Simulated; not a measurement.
Al3GaSb4, ordered on the zincblende lattice (I-42m) with 8 atoms a cell at its r2SCAN geometry, run at 4 levels of theory. (Calculated; non-magnetic; the phase may be known or hypothetical.)

The PBE+SOC input:
```yaml
crystal:
  lattice:
    - [-3.0836769021, 3.0836769021, 6.167125221]
    - [3.0836769021, -3.0836769021, 6.167125221]
    - [3.0836769021, 3.0836769021, -6.167125221]
  atoms:
    - { symbol: Al, position: [0.75, 0.25, 0.5] }
    - { symbol: Sb, position: [0.1243126604, 0.6262127432, 0.0] }
    - { symbol: Al, position: [0.5, 0.5, 0.0] }
    - { symbol: Sb, position: [0.8756873396, 0.8756873396, 0.5019000828] }
    - { symbol: Al, position: [0.25, 0.75, 0.5] }
    - { symbol: Sb, position: [0.6262127432, 0.1243126604, 0.0] }
    - { symbol: Ga, position: [0.0, 0.0, 0.0] }
    - { symbol: Sb, position: [0.3737872568, 0.3737872568, 0.4980999172] }
kpoints:
  mp_grid: { grid: [6, 6, 6] }
  band_path:
    path:
      - [0.0, 0.0, 0.0]
      - [0.0, 0.0, 0.5]
      - [0.25, 0.25, 0.25]
      - [0.0, 0.5, 0.0]
      - [0.5, 0.5, -0.5]
      - [0.3125046332, 0.6874953668, -0.3125046332]
      - [-0.3125046332, 0.3125046332, 0.3125046332]
      - [-0.1250092664, 0.1250092664, 0.5]
      - [0.5, 0.5, -0.1250092664]
    npoints: 1
hamiltonian:
  xc: pbe
scf:
  occupations: { method: fermi_dirac, width: 0.02 }
  n_extra_bands: 12
magnetization:
  noncollinear: true
  spin_orbit: true
output:
  forces: true
  stress: true
  eigenvalues: true
  write_density: true
  write_potential: true
  elf: true
  volumetric_format: npy
```

Main results, then, where recorded, the levels near the gap in eV from the Fermi energy (columns number the bands from 0), one row a point of the path (Γ, X, P, N, M, S, S₀, R, G):
```
Crystal: 8 atoms, lattice volume = 234.574 Å³
Symmetry: 8 space group operations + 8 with time reversal
Magnetic group: BNS 121.328 (UNI 988)
```
```
Basis set: ecut = 420 eV, 4589 PW (Γ)
k-points: 30 of 216 (time reversal used)
SCF 1 converged in 8 iterations: F = -31344.535730 eV  dr2 = 8.97e-8
Free energy (F): -31344.535730 eV
Fermi energy:    6.916146 eV
--- Forces (eV/Å), atoms counted from 1 ---
  atom   1  Al      0.00000      0.00000      0.00000
  atom   2  Sb    -0.03196      0.03196    -0.03221
  atom   3  Al      0.00000      0.00000      0.00000
  atom   4  Sb    -0.03196    -0.03196      0.03221
  atom   5  Al      0.00000      0.00000      0.00000
  atom   6  Sb      0.03196    -0.03196    -0.03221
  atom   7  Ga      0.00000      0.00000      0.00000
  atom   8  Sb      0.03196      0.03196      0.03221
--- Stress (GPa, compression-positive) ---
        1.367438       0.000000       0.000000
        0.000000       1.367438       0.000000
        0.000000       0.000000       1.367549
  P = ⅓ Tr σ = 1.3675 GPa (13.675 kbar)
```
```tsv
band_76	band_77	band_78	band_79	band_80	band_81	band_82	band_83	band_84	band_85	band_86	band_87
-0.978	-0.978	-0.302	-0.302	-0.300	-0.300	0.453	0.453	0.756	0.756	0.930	0.930
-1.521	-1.521	-1.292	-1.292	-1.267	-1.267	0.301	0.301	0.776	0.776	1.886	1.886
-1.490	-1.490	-1.467	-1.467	-1.459	-1.459	1.011	1.011	1.578	1.578	1.600	1.600
-2.391	-2.391	-1.672	-1.672	-1.507	-1.507	1.784	1.784	2.182	2.182	2.328	2.328
-2.067	-2.067	-1.828	-1.828	-1.754	-1.754	0.513	0.513	0.749	0.749	0.754	0.754
-2.145	-2.145	-1.504	-1.475	-1.414	-1.379	0.813	0.817	1.779	1.828	2.098	2.191
-2.145	-2.145	-1.504	-1.475	-1.414	-1.379	0.813	0.817	1.779	1.828	2.098	2.191
-1.768	-1.731	-1.466	-1.441	-1.416	-1.405	0.667	0.740	1.095	1.162	2.382	2.508
-1.768	-1.731	-1.466	-1.441	-1.416	-1.405	0.667	0.740	1.095	1.162	2.382	2.508
```

With PBE+SOC the valence top lies at Γ and the conduction bottom at X, 0.60 eV higher; the smallest vertical gap, at Γ, is 0.75 eV.

r2SCAN. Against the first input these blocks differ (the band path and keys that only write files left aside):
```yaml
hamiltonian:
  xc: r2scan
scf:
  occupations: { method: fixed }
  n_extra_bands: 6
```
(magnetization left out)

```
Basis set: ecut = 500 eV, 5943 PW (Γ)
k-points: 30 of 216 (time reversal used)
SCF 1 converged in 7 iterations: F = -31410.071112 eV  dr2 = 2.99e-8
Free energy (F): -31410.071112 eV
Fermi energy:    6.238514 eV
--- Forces (eV/Å), atoms counted from 1 ---
  atom   1  Al      0.00000      0.00000      0.00000
  atom   2  Sb    -0.00019      0.00019    -0.00245
  atom   3  Al      0.00000      0.00000      0.00000
  atom   4  Sb    -0.00019    -0.00019      0.00245
  atom   5  Al      0.00000      0.00000      0.00000
  atom   6  Sb      0.00019    -0.00019    -0.00245
  atom   7  Ga      0.00000      0.00000      0.00000
  atom   8  Sb      0.00019      0.00019      0.00245
--- Stress (GPa, compression-positive) ---
       -0.003319       0.000000       0.000000
        0.000000      -0.003319       0.000000
        0.000000       0.000000      -0.004226
  P = ⅓ Tr σ = -0.0036 GPa (-0.036 kbar)
```
```tsv
band_38	band_39	band_40	band_41	band_42	band_43
-0.003	0.000	0.000	1.349	1.525	1.845
-1.001	-0.981	-0.977	1.132	1.674	2.745
-1.020	-1.020	-1.018	1.816	2.481	2.481
-2.016	-1.159	-1.095	2.592	2.982	3.205
-1.529	-1.450	-1.450	1.243	1.521	1.521
-1.851	-0.987	-0.954	1.573	2.626	3.009
-1.851	-0.987	-0.954	1.573	2.626	3.009
-1.161	-1.099	-1.057	1.526	2.017	3.353
-1.161	-1.099	-1.057	1.526	2.017	3.353
```

With r2SCAN the valence top lies at Γ and the conduction bottom at X, 1.13 eV higher; the smallest vertical gap, at Γ, is 1.35 eV. The mean stress is close to zero (0.00 GPa).

Task: In the first input these blocks are replaced (the band path and keys that only write files left aside):
```yaml
kpoints:
  mp_grid: { grid: [4, 4, 4] }
hamiltonian:
  xc: hse06
scf:
  occupations: { method: fixed }
  n_extra_bands: 6
```
(magnetization left out)
What comes out?

Result:
```
Basis set: ecut = 420 eV, 4589 PW (Γ)
k-points: 13 of 64 (time reversal used)
SCF 1 stopped early in 4 iterations: F = -31334.792232 eV  dr2 = 3.85e-5
Exchange kernel: α = 0.2500, screened, ω = 0.2079 Å⁻¹, Wigner–Seitz truncation, v(0) = 1046.8608 eV·Å³, q-mesh 4×4×4
SCF 2 stopped early in 7 iterations: F = -31354.123994 eV  dr2 = 2.98e-6
hybrid outer 1: dexx = +2.535e-2 eV, tail = 1.23e-4 eV
SCF 3 converged in 5 iterations: F = -31354.123667 eV  dr2 = 4.50e-9
hybrid outer 2: dexx = +2.606e-6 eV, tail = 3.99e-8 eV, Δε = 1.59e-3 eV, ΔF = 2.80e-3 eV/Å
Free energy (F): -31354.123667 eV
Fermi energy:    6.048230 eV
--- Forces (eV/Å), atoms counted from 1 ---
  atom   1  Al      0.00000      0.00000      0.00000
  atom   2  Sb    -0.01717      0.01717    -0.01614
  atom   3  Al      0.00000      0.00000      0.00000
  atom   4  Sb    -0.01717    -0.01717      0.01614
  atom   5  Al      0.00000      0.00000      0.00000
  atom   6  Sb      0.01717    -0.01717    -0.01614
  atom   7  Ga      0.00000      0.00000      0.00000
  atom   8  Sb      0.01717      0.01717      0.01614
--- Stress (GPa, compression-positive) ---
       -0.133711       0.000000       0.000000
        0.000000      -0.133711       0.000000
        0.000000       0.000000      -0.146542
  P = ⅓ Tr σ = -0.1380 GPa (-1.380 kbar)
```
```tsv
band_38	band_39	band_40	band_41	band_42	band_43
-0.003	0.000	0.000	1.641	1.794	2.072
-1.034	-1.011	-1.011	1.432	1.909	3.077
-1.064	-1.049	-1.049	2.168	2.762	2.762
-2.094	-1.200	-1.127	2.980	3.320	3.528
-1.586	-1.500	-1.500	1.570	1.790	1.790
-1.926	-1.018	-0.985	1.874	2.973	3.340
-1.926	-1.018	-0.985	1.874	2.973	3.340
-1.201	-1.143	-1.091	1.831	2.265	3.723
-1.201	-1.143	-1.091	1.831	2.265	3.723
```
The HSE06 gap is indirect, 1.43 eV (Γ to X), below the direct gap of 1.64 eV at Γ. The mean stress, -0.1 GPa, is small, and the program warns that its thresholds are loose for a hybrid's stress.

Task: In the first input these blocks are replaced (the band path and keys that only write files left aside):
```yaml
kpoints:
  mp_grid: { grid: [4, 4, 4] }
hamiltonian:
  xc: pbe0
scf:
  occupations: { method: fixed }
  n_extra_bands: 6
```
(magnetization left out)
What comes out?

Result:
```
Basis set: ecut = 420 eV, 4589 PW (Γ)
k-points: 13 of 64 (time reversal used)
SCF 1 stopped early in 4 iterations: F = -31334.793039 eV  dr2 = 3.84e-5
SCF 2 stopped early in 6 iterations: F = -31351.431088 eV  dr2 = 1.23e-5
hybrid outer 1: dexx = +4.138e-2 eV, tail = 1.59e-4 eV
SCF 3 converged in 7 iterations: F = -31351.430883 eV  dr2 = 1.79e-9
hybrid outer 2: dexx = +8.614e-6 eV, tail = 7.33e-8 eV, Δε = 2.77e-3 eV, ΔF = 6.93e-4 eV/Å
Free energy (F): -31351.430883 eV
Fermi energy:    5.744800 eV
--- Forces (eV/Å), atoms counted from 1 ---
  atom   1  Al      0.00000      0.00000      0.00000
  atom   2  Sb    -0.01251      0.01251    -0.01125
  atom   3  Al      0.00000      0.00000      0.00000
  atom   4  Sb    -0.01251    -0.01251      0.01125
  atom   5  Al      0.00000      0.00000      0.00000
  atom   6  Sb      0.01251    -0.01251    -0.01125
  atom   7  Ga      0.00000      0.00000      0.00000
  atom   8  Sb      0.01251      0.01251      0.01125
--- Stress (GPa, compression-positive) ---
       -0.262365       0.000000       0.000000
        0.000000      -0.262365       0.000000
        0.000000       0.000000      -0.274224
  P = ⅓ Tr σ = -0.2663 GPa (-2.663 kbar)
```
```tsv
band_38	band_39	band_40	band_41	band_42	band_43
-0.005	0.000	0.000	2.237	2.408	2.679
-1.061	-1.038	-1.036	2.022	2.513	3.708
-1.096	-1.077	-1.077	2.776	3.387	3.387
-2.155	-1.237	-1.160	3.616	3.959	4.171
-1.634	-1.548	-1.548	2.180	2.403	2.403
-1.978	-1.049	-1.015	2.482	3.604	3.980
-1.978	-1.049	-1.015	2.482	3.604	3.980
-1.226	-1.172	-1.115	2.417	2.867	4.377
-1.226	-1.172	-1.115	2.417	2.867	4.377
```
The PBE0 gap is indirect, 2.02 eV (Γ to X), below the direct gap of 2.24 eV at Γ. The mean stress, -0.3 GPa, is small, and the program warns that its thresholds are loose for a hybrid's stress.

The hybrids run on coarser meshes, which limits their stresses and small splittings of levels.

Totals of different functionals, or with and without spin-orbit coupling, can't be compared.

Only the levels marked +SOC include spin-orbit coupling.

Timing: 7 timed runs behind this (inputs of 8 atoms) took 23 s to 4.6 min of wall time each (median 81 s), on 4 threads of Arm Neoverse V1. Of these: r2SCAN single point, 23 s; PBE band structure, 23 s; PBE relaxation, 29 s; r2SCAN relaxation, 81 s; HSE06 single point, 4.5 min; PBE0 single point, 4.6 min. Launch command: `dft run input.yaml --threads 4 --pin off --max-ram 6451MiB --backend cpu --events-out ev --progress --plain --runs-dir out`. The times give a sense of scale, and aren't a controlled comparison. The hosts were shared, and the program was a development build.
